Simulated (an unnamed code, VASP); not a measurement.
# Cross-check of Si47C47O (O_C-V_Si (Si site 1) basal) between VASP and the unnamed code, part 2 of 3

One calculation is typed for both programs; each brings its own data sets. How far apart do they land? Of the first pair: The cell is taken from a series of runs on this material, whose earlier steps may have relaxed, scaled, displaced or heated it; both programs get it as it stands.

VASP 6.6.1 and the unnamed code.

So far. Step 3 (VASP: single point, PBE, pair 1): The run ends at a pressure of 1.58 GPa, with forces up to 1.4 eV/Å.

## Step 4: Side by side

Known differences besides the potentials themselves: VASP starts from the moments at which the unnamed code ended; the cutoff is 420 eV in the unnamed code and 520 eV in VASP (PREC = Accurate, projectors in real space); site moments are counted in spheres of each program's own size. Total energies have different zeros and are not compared.

The two programs side by side:

| quantity | unnamed code | VASP | difference |
| --- | --- | --- | --- |
| total moment, fixed by the input (μB) | 1.00 | 1.00 | 0.00 |
| moment on C78 (μB) | 0.19 | 0.18 | +0.01 |
| moment on C68 (μB) | 0.19 | 0.18 | +0.01 |
| moment on C87 (μB) | 0.06 | 0.06 | 0.00 |

Forces on 10 of the 95 atoms, those with the largest forces and the largest differences (eV/Å; atoms numbered as in POSCAR):

```csv
atom,"unnamed code x, y, z","VASP x, y, z"
Si2,"-0.149, 1.153, -0.524","-0.148, 1.146, -0.517"
Si15,"0.893, -0.822, -0.552","0.887, -0.816, -0.545"
Si18,"-0.187, -0.072, 1.298","-0.190, -0.072, 1.289"
Si26,"-0.890, -0.820, -0.551","-0.888, -0.818, -0.547"
Si28,"0.187, -0.071, 1.294","0.191, -0.073, 1.291"
Si37,"0.059, -0.219, 0.016","0.044, -0.217, 0.030"
Si38,"-0.060, -0.220, 0.016","-0.045, -0.218, 0.030"
Si40,"0.000, -0.361, 0.108","-0.001, -0.366, 0.089"
Si42,"1.161, -0.699, -0.225","1.156, -0.695, -0.224"
Si43,"-1.162, -0.701, -0.225","-1.157, -0.697, -0.223"
```

The forces differ by 3.7 meV/Å r.m.s., which is 1.3 % of the r.m.s. force of 0.277 eV/Å (both taken over all components). The cell carries a charge of -1 e against a uniform background, so its pressure also hangs on how the neutralising background is counted, and in a defect's cell a gap may be the spacing between its levels.

## Step 5: unnamed code: relaxation, PBE

The two programs are compared at the cell with which this relaxation starts, whose forces are those of its first step.

The structure compared here is the start of the unnamed-code relaxation; VASP solves that cell, so the two are compared at the walk's first step.

Contents of input.yaml:

```yaml
crystal:
  lattice:
    - [9.28241338, 5.35920398, 0.0]
    - [-9.28241348, 5.35920381, 0.0]
    - [0.0, 0.0, 10.12919782]
  atoms:
    - { symbol: Si, position: [0.0, 0.0, 0.49984857] }
    - { symbol: Si, position: [0.16666667, 0.33333333, 0.49984857] }
    - { symbol: Si, position: [0.33333333, 0.16666667, 0.49984857] }
[... 1 atom line left out ...]
    - { symbol: Si, position: [0.16666667, 0.16666667, 0.24990381] }
[... 3 atom lines left out ...]
    - { symbol: Si, position: [0.33333333, 0.33333333, 0.74990381] }
[... 5 atom lines left out ...]
    - { symbol: C, position: [0.33333333, 0.16666667, 0.18730338] }
[... 2 atom lines left out ...]
    - { symbol: C, position: [0.33333333, 0.16666667, 0.68730338] }
[... 1 atom line left out ...]
    - { symbol: C, position: [0.16666667, 0.16666667, 0.43794423] }
[... 5 atom lines left out ...]
    - { symbol: Si, position: [0.16666667, 0.83333333, 0.49984857] }
[... 1 atom line left out ...]
    - { symbol: Si, position: [0.0, 0.83333333, 0.24990381] }
[... 2 atom lines left out ...]
    - { symbol: Si, position: [0.0, 0.66666667, 0.74990381] }
[... 5 atom lines left out ...]
    - { symbol: C, position: [0.0, 0.5, 0.18730338] }
    - { symbol: C, position: [0.16666667, 0.83333333, 0.18730338] }
    - { symbol: C, position: [0.33333333, 0.66666667, 0.18730338] }
    - { symbol: C, position: [0.0, 0.5, 0.68730338] }
    - { symbol: C, position: [0.16666667, 0.83333333, 0.68730338] }
    - { symbol: C, position: [0.33333333, 0.66666667, 0.68730338] }
    - { symbol: C, position: [0.0, 0.83333333, 0.43794423] }
    - { symbol: C, position: [0.16666667, 0.66666667, 0.43794423] }
[... 4 atom lines left out ...]
    - { symbol: Si, position: [0.5, 0.0, 0.49984857] }
    - { symbol: Si, position: [0.66666667, 0.33333333, 0.49984857] }
[... 1 atom line left out ...]
    - { symbol: Si, position: [0.5, 0.33333333, 0.24990381] }
    - { symbol: Si, position: [0.66666667, 0.16666667, 0.24990381] }
    - { symbol: Si, position: [0.83333333, 0.0, 0.24990381] }
    - { symbol: Si, position: [0.5, 0.16666667, 0.74990381] }
    - { symbol: Si, position: [0.66666667, 0.0, 0.74990381] }
[... 2 atom lines left out ...]
    - { symbol: Si, position: [0.66666667, 0.33333333, 0.99984857] }
[... 2 atom lines left out ...]
    - { symbol: C, position: [0.66666667, 0.33333333, 0.18730338] }
[... 2 atom lines left out ...]
    - { symbol: C, position: [0.66666667, 0.33333333, 0.68730338] }
    - { symbol: C, position: [0.83333333, 0.16666667, 0.68730338] }
    - { symbol: C, position: [0.5, 0.33333333, 0.43794423] }
    - { symbol: C, position: [0.66666667, 0.16666667, 0.43794423] }
[... 4 atom lines left out ...]
    - { symbol: Si, position: [0.66666667, 0.83333333, 0.49984857] }
[... 2 atom lines left out ...]
    - { symbol: Si, position: [0.66666667, 0.66666667, 0.24990381] }
[... 1 atom line left out ...]
    - { symbol: Si, position: [0.5, 0.66666667, 0.74990381] }
    - { symbol: Si, position: [0.66666667, 0.5, 0.74990381] }
[... 4 atom lines left out ...]
    - { symbol: C, position: [0.5, 0.5, 0.18730338] }
    - { symbol: C, position: [0.66666667, 0.83333333, 0.18730338] }
    - { symbol: C, position: [0.83333333, 0.66666667, 0.18730338] }
    - { symbol: C, position: [0.5, 0.5, 0.68730338] }
    - { symbol: C, position: [0.66666667, 0.83333333, 0.68730338] }
    - { symbol: C, position: [0.83333333, 0.66666667, 0.68730338] }
    - { symbol: C, position: [0.5, 0.83333333, 0.43794423] }
    - { symbol: O, position: [0.66666667, 0.66666667, 0.43794423] }
[... 1 atom line left out ...]
    - { symbol: C, position: [0.5, 0.66666667, 0.93794423] }
[... 1 atom line left out ...]
    - { symbol: C, position: [0.83333333, 0.83333333, 0.93794423] }
  host:
    repeats: [2, 2, 1]
    atoms:
      - { symbol: Si, position: [0.0, 0.0, 0.49984857] }
      - { symbol: Si, position: [0.33333333, 0.66666667, 0.49984857] }
      # ... 22 more atoms of the perfect host
basis:
  ecutwfc: 420
  xc_grid: 2
hamiltonian:
  xc: pbe
kpoints:
  mp_grid: { grid: [1, 1, 1] }
magnetization:
  spin_polarized: true
  initial_magnetization: 2
  spin_locking: { lock_magnetization: hard }
scf:
  occupations: { method: fermi_dirac, width: 0.01 }
  max_iter: 80
output:
  forces: true
  charged_corrections:
    epsilon: [7.02, 7.02, 7.32]
    static_epsilon: [10.34, 10.34, 11.03]
    defect_position: [0.5, 0.5, 0.49984]
relax:
  f_tol: 0.01
  max_steps: 80
  random_displacement: { amplitude: 0.05, seed: 681 }
checkpoint:
  write: "../q0_M2.relax_smeared.run"
  compress: false
  write_wavefunctions: true
  write_every: 100000
```

Run with:

```console
$ dft run input.yaml --threads 4 --pin off --max-ram 14131MiB --backend cpu --events-out ev --progress --plain --runs-dir out
```

Numbers of over 12 decimals in the logs are rounded to 6 here.

The program printed:

```text
[...]
Crystal: 95 atoms, lattice volume = 1007.781 Å³
Basis set: ecut = 420 eV, 19671 PW (Γ), exchange–correlation on 144×144×144 points (8 copies of the dense FFT grid, shifted against one another)
Bands: 287, of which v1, the nominal top of the filled ones, is band 191 counted from 1 (190 counted from 0)
Symmetry: 1 space group operations
k-points: 1
[...]
Starting moments: Σ|m| = 2 μB on 95 of 95 sites
[...]
- { symbol: C, position: [0.166254, 0.166246, 0.438107] }
[...]
- { symbol: Si, position: [0.833310, 0.833300, 0.749406] }
    - { symbol: Si, position: [0.500620, 0.500610, 0.999296] }
    - { symbol: Si, position: [0.666196, 0.832933, 0.999741] }
    - { symbol: Si, position: [0.832944, 0.666185, 0.999742] }
[...]
- { symbol: O, position: [0.693677, 0.693665, 0.426637] }
    - { symbol: C, position: [0.831069, 0.501844, 0.437202] }
    - { symbol: C, position: [0.499987, 0.668114, 0.938555] }
    - { symbol: C, position: [0.668125, 0.499977, 0.938555] }
    - { symbol: C, position: [0.832926, 0.832914, 0.937697] }
```

The job ended after 98 s (4 threads of Arm Neoverse V1, shared host; peak memory 1.9 GiB).

## Step 6: VASP: single point, PBE, start cell, pair 2

The same cell, functional, mesh and smearing now go to VASP, with its own data sets.

Contents of INCAR:

```
SYSTEM = Si47C47O
PREC = Accurate
ENCUT = 520
EDIFF = 1E-06
NELM = 200
ISMEAR = -1
SIGMA = 0.01
LREAL = Auto
ALGO = Normal
GGA = PE
NBANDS = 264
ISPIN = 2
MAGMOM = 0 -0 -0 0 -0 0 -0 -0 -0 0 0 0 0 0 0 0 0 0 0 0 -0 0 -0 0 0 0 0 0 0 0 0 0 -0 0 0 -0 -0 -0 0 -0 0 0 0 0 -0 0 0 0 0.01 0.01 0 0 0 0.02 0 0.02 0 0 0.02 0 -0 0.01 0 -0 0 0.01 0.03 0.29 0 0 0 0 0.01 -0 0 0 -0 0.29 0.03 0.01 0 0 0 0.02 0 0 0.27 0 0 0 0 0.02 0.02 -0 0
LORBIT = 11
LWAVE = .FALSE.
LCHARG = .FALSE.
ISIF = 2
NUPDOWN = 2
LASPH = .TRUE.
GGA_COMPAT = .FALSE.
NCORE = 2
```

Contents of POSCAR:

```
Si47C47O
1.0
    9.2824133794      5.3592039794      0.0000000000
   -9.2824134800      5.3592038053      0.0000000000
    0.0000000000      0.0000000000     10.1291978199
Si C O
47 47 1
Direct
    0.0026425291      0.9981777419      0.5025757311
    0.1669679544      0.3294761196      0.5023594257
    0.3348838024      0.1631565854      0.4985125268
[... 1 atom line left out ...]
    0.1675185005      0.1716374706      0.2506963577
[... 3 atom lines left out ...]
    0.3297057878      0.3348791155      0.7490803452
[... 5 atom lines left out ...]
    0.3366210857      0.6663967387      0.5031933516
[... 2 atom lines left out ...]
    0.3280097483      0.4975811610      0.2491970287
[... 1 atom line left out ...]
    0.1633995111      0.4972691442      0.7461549408
[... 5 atom lines left out ...]
    0.6660056507      0.3291190130      0.4971822142
[... 1 atom line left out ...]
    0.5001528702      0.3302143027      0.2463103243
[... 2 atom lines left out ...]
    0.5017793002      0.1699421054      0.7459878990
[... 5 atom lines left out ...]
    0.6659248701      0.8288290476      0.4976635949
    0.8351123103      0.6714190977      0.4976126530
    0.5044981845      0.8340312263      0.2520670487
    0.6656851581      0.6697639392      0.2468802609
    0.8318947755      0.5037744984      0.2500318431
    0.5012260432      0.6656304788      0.7543824433
    0.6718946741      0.5037058651      0.7501828017
    0.8375889678      0.8355164374      0.7529293174
[... 4 atom lines left out ...]
    0.1658064836      0.3292368228      0.1843549739
    0.3312668129      0.1682553250      0.1836864116
[... 1 atom line left out ...]
    0.1640427288      0.3355986487      0.6893662385
    0.3365253853      0.1667185740      0.6836785225
    0.0032507854      0.3385637949      0.4389131379
    0.1674154963      0.1666466211      0.4428146315
    0.3329347789      0.9987402248      0.4427373302
[... 2 atom lines left out ...]
    0.3331199772      0.3365423593      0.9344775537
[... 2 atom lines left out ...]
    0.3350728938      0.6690771884      0.1829253444
[... 2 atom lines left out ...]
    0.3354645303      0.6720130985      0.6871243038
    0.9992948555      0.8287070570      0.4360740187
    0.1684396521      0.6651326719      0.4418386411
    0.3350197244      0.5052474319      0.4384523907
[... 4 atom lines left out ...]
    0.6655691667      0.3283599836      0.1885008106
[... 2 atom lines left out ...]
    0.6673004719      0.3301618523      0.6840779619
[... 1 atom line left out ...]
    0.4997568387      0.3372532987      0.4403992379
    0.6668149103      0.1713649849      0.4385806338
[... 4 atom lines left out ...]
    0.4985081404      0.4976439201      0.1917298916
    0.6661745523      0.8371578786      0.1896717819
    0.8338511646      0.6710632122      0.1895330740
    0.4968150003      0.4996552045      0.6910589688
    0.6667493829      0.8316800808      0.6827050002
    0.8367258664      0.6679640366      0.6834925256
    0.5028987909      0.8325557229      0.4345155538
    0.8315296372      0.4961658776      0.4344791244
[... 1 atom line left out ...]
    0.6625440921      0.5008356022      0.9387789802
[... 1 atom line left out ...]
    0.6709461244      0.6667439773      0.4399993049
```

Contents of KPOINTS:

```
Automatic mesh
0
Gamma
1 1 1
0 0 0
```

Potentials, in the order of the species: Si, C and O (PBE family, release 64).

Run with:

```console
$ mpirun -np 8 vasp_gam
```

The program printed:

```text
[... set-up lines as in an earlier step ...]
 entering main loop
       N       E                     dE             d eps       ncg     rms          rms(c)
DAV:   1     0.227717568104E+04    0.22772E+04   -0.19836E+05  1056   0.138E+03
DAV:   2    -0.528283224910E+03   -0.28055E+04   -0.26111E+04  1376   0.279E+02
DAV:   3    -0.785595877712E+03   -0.25731E+03   -0.25405E+03  1304   0.807E+01
DAV:   4    -0.791996387011E+03   -0.64005E+01   -0.63744E+01  1288   0.143E+01
[...]
DAV:  16    -0.706291469462E+03    0.21396E-06   -0.16581E-05  1336   0.958E-03    0.114E-02
DAV:  17    -0.706291470918E+03   -0.14561E-05   -0.16139E-05  1176   0.710E-03    0.305E-03
DAV:  18    -0.706291471294E+03   -0.37629E-06   -0.89863E-07   752   0.187E-03
   1 F= -.70629147E+03 E0= -.70629147E+03  d E =-.150229E-12  mag=     2.0000
```

OUTCAR, selected parts (step 6):

```text
  FREE ENERGIE OF THE ION-ELECTRON SYSTEM (eV)
  ---------------------------------------------------
  free  energy   TOTEN  =      -706.2914712941 eV

  energy  without entropy=     -706.2914712941  energy(sigma->0) =     -706.29147129

 magnetization (x)
# of ion       s       p       d       tot
------------------------------------------
    1       -0.000   0.000   0.000  -0.000
    2       -0.002  -0.004   0.000  -0.006
    3       -0.001  -0.003   0.000  -0.004
    4        0.000   0.000   0.000   0.000
    5       -0.000  -0.000   0.000  -0.000
    6        0.000   0.001   0.000   0.001
    7       -0.000  -0.000   0.000  -0.000
    8       -0.000  -0.000   0.000  -0.000
    9       -0.002  -0.003   0.000  -0.005
   10       -0.000   0.000   0.000   0.000
   11       -0.000   0.001   0.000   0.001
   12       -0.000   0.002   0.000   0.002
   13        0.000   0.001   0.000   0.001
[...]
--------------------------------------------------
tot          0.128   0.897   0.000   1.025
```

The run ends at a pressure of -0.34 GPa, with forces up to 2.7 eV/Å.

## Step 7: Comparison

Forces on 10 of the 95 atoms, those with the largest forces and the largest differences (eV/Å; atoms numbered as in POSCAR):

| atom | unnamed code x, y, z | VASP x, y, z |
| --- | --- | --- |
| Si3 | -1.339, 1.828, 0.434 | -1.339, 1.819, 0.435 |
| Si26 | -2.502, 0.421, 0.596 | -2.496, 0.425, 0.599 |
| Si27 | -2.230, 1.313, 0.935 | -2.228, 1.305, 0.936 |
| Si37 | -0.804, 0.367, 0.811 | -0.827, 0.375, 0.823 |
| Si38 | 1.790, -1.272, 0.552 | 1.814, -1.269, 0.567 |
| Si40 | 0.454, -1.148, -0.322 | 0.453, -1.148, -0.346 |
| C78 | 2.072, -1.279, -1.216 | 2.072, -1.281, -1.222 |
| C79 | 2.031, -1.283, -0.817 | 2.026, -1.280, -0.817 |
| C80 | 2.220, -1.317, -0.726 | 2.220, -1.306, -0.732 |
| O95 | -0.635, 2.174, -1.019 | -0.636, 2.177, -1.029 |

The forces differ by 4.8 meV/Å r.m.s., which is 0.5 % of the r.m.s. force of 0.902 eV/Å (both taken over all components). Moments aren't recorded for both runs of this pair, so they may hold unlike magnetic states.

## Step 8: unnamed code: relaxation, PBE

The two programs are compared at the cell with which this relaxation starts, whose forces are those of its first step.

The structure compared here is the start of the unnamed-code relaxation; VASP solves that cell, so the two are compared at the walk's first step.

Edit input.yaml of step 5 so:

```diff
@@ -40,3 +40,3 @@
     - { symbol: Si, position: [0.66666667, 0.16666667, 0.24990381] }
-    - { symbol: Si, position: [0.83333333, 0.0, 0.24990381] }
+[... 1 atom line left out ...]
     - { symbol: Si, position: [0.5, 0.16666667, 0.74990381] }
@@ -58,4 +58,5 @@
     - { symbol: Si, position: [0.5, 0.66666667, 0.74990381] }
-    - { symbol: Si, position: [0.66666667, 0.5, 0.74990381] }
-[... 4 atom lines left out ...]
+[... 1 atom line left out ...]
+    - { symbol: Si, position: [0.83333333, 0.83333333, 0.74990381] }
+[... 3 atom lines left out ...]
     - { symbol: C, position: [0.5, 0.5, 0.18730338] }
@@ -68,3 +69,3 @@
     - { symbol: O, position: [0.66666667, 0.66666667, 0.43794423] }
-[... 1 atom line left out ...]
+    - { symbol: C, position: [0.83333333, 0.5, 0.43794423] }
     - { symbol: C, position: [0.5, 0.66666667, 0.93794423] }
@@ -78,2 +79,3 @@
       # ... 22 more atoms of the perfect host
+total_charge: -1
 basis:
@@ -87,3 +89,3 @@
   spin_polarized: true
-  initial_magnetization: 2
+  initial_magnetization: 1
   spin_locking: { lock_magnetization: hard }
@@ -101,5 +103,5 @@
   max_steps: 80
-  random_displacement: { amplitude: 0.05, seed: 681 }
+  random_displacement: { amplitude: 0.05, seed: 682 }
 checkpoint:
-  write: "../q0_M2.relax_smeared.run"
+  write: "../qm1_M1.relax_smeared.run"
   compress: false
```

Run with:

```console
$ dft run input.yaml --threads 4 --pin off --max-ram 14131MiB --backend cpu --events-out ev --progress --plain --runs-dir out
```

The program printed:

```text
[...]
Crystal: 95 atoms, lattice volume = 1007.781 Å³
Basis set: ecut = 420 eV, 19671 PW (Γ), exchange–correlation on 144×144×144 points (8 copies of the dense FFT grid, shifted against one another)
Bands: 287, of which v1, the nominal top of the filled ones, is band 192 counted from 1 (191 counted from 0)
Symmetry: 1 space group operations
k-points: 1
[...]
Starting moments: Σ|m| = 1 μB on 95 of 95 sites
[...]
- { symbol: C, position: [0.166967, 0.166836, 0.438004] }
[...]
- { symbol: Si, position: [0.833091, 0.832976, 0.748848] }
    - { symbol: Si, position: [0.500251, 0.500131, 0.999872] }
    - { symbol: Si, position: [0.665719, 0.832397, 0.999746] }
    - { symbol: Si, position: [0.832506, 0.665591, 0.999734] }
[...]
- { symbol: O, position: [0.693532, 0.693412, 0.426204] }
    - { symbol: C, position: [0.830629, 0.500913, 0.437033] }
    - { symbol: C, position: [0.499679, 0.667892, 0.938339] }
    - { symbol: C, position: [0.668003, 0.499561, 0.938310] }
    - { symbol: C, position: [0.832710, 0.832593, 0.937415] }
```

Wall time 6.4 min (4 threads of Arm Neoverse V1, shared host); peak memory 1.9 GiB.

[end of part 2 of 3]

[Lines on the potential files, build, host, timing and source positions are cut from VASP's logs without a mark.]

[Logs are printed without paths, hosts, clocks, repeated set-up lines and the standing remarks that a program may print on its own settings, such as how far it seeks lower states.]

[Hosts, paths, dates, database ids (printed as entryN), source tags and the programs' standing remarks are cut or masked in the printed files.]

[VASP runs that did not converge can be left out without a line of their own.]
